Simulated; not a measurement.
# LaNi2Si2 in the ThCr2Si2-type structure

Computed with an electronic-structure code (plane waves, PAW, 420 eV cutoff): PBE with spin–orbit coupling, two-component spinors, Γ-centred 10×10×10 mesh, 0.05 eV Gaussian smearing; PAW files: the program's generated set soft_2.

```xyz
5
Lattice="-2.0592 2.0592 4.8478 2.0592 -2.0592 4.8478 2.0592 2.0592 -4.8478" Properties=species:S:1:pos:R:3 pbc="T T T"
La    0.0000    0.0000    0.0000
Ni    0.0000    2.0592    2.4239
Ni    2.0592    0.0000    2.4239
Si    0.0000    0.0000    3.5583
Si    0.0000    0.0000    6.1374
```

The start was a prototype's sites filled with these elements; the Crystallography Open Database holds the compound in this structure.

Magnetic state: non-magnetic, site spin moments none.

The run above is the reference. The same cell was run again with other input settings; several of them aren't fit for production, so the rows show the settings' effect and aren't properties of the material.

| keys changed | outcome | ΔE (meV/atom) | P (GPa) | gap on the mesh (eV) | cell moment (μB) | largest force component (eV/Å) | SCF iterations | rough core-seconds | new warnings |
| --- | --- | --- | --- | --- | --- | --- | --- | --- | --- |
| none (reference) | converged | 0.0 | 0.0 | metal | 0.00 | 0.009 | – | – | – |
| basis.ecutrho_ratio: 4 → 9 | converged | 0.0 | 0.0 | metal | 0.00 | 0.009 | 17 | 300 | – |

ΔE is the energy with the smearing extrapolated to zero. It is left out where the change alters the Hamiltonian or the spin treatment. The varied runs start from atomic densities (corrected by the program's trained start where that serves), with the default search for lower states unless a row changes it.

What happens with these changes: scf.occupations.width: 0.05 → null; scf.occupations.method: "gaussian" → "tetrahedron_uncorrected"; hamiltonian.hubbard: {"sites": [{"species": "La", "l": "f", "u_eff": 6.0}], "double_counting": "fll"}?

outcome converged, P (GPa) 1.0, gap on the mesh (eV) metal, cell moment (μB) 0.00, largest force component (eV/Å) 0.029, SCF iterations 19, rough core-seconds 400, new warnings band table not solved further; filled band counts differ across k points.

1 further run (cut off, refused for memory, with changed atoms or starts, or in doubt) is left out.

Of the reference: The starting moments died out; a magnetic state reached from other starts isn't excluded.

Hardware used for the timed run behind this: 4 threads of Intel Xeon Platinum 8259CL (Skylake/Cascade Lake). The host was shared, and the program was a development build.
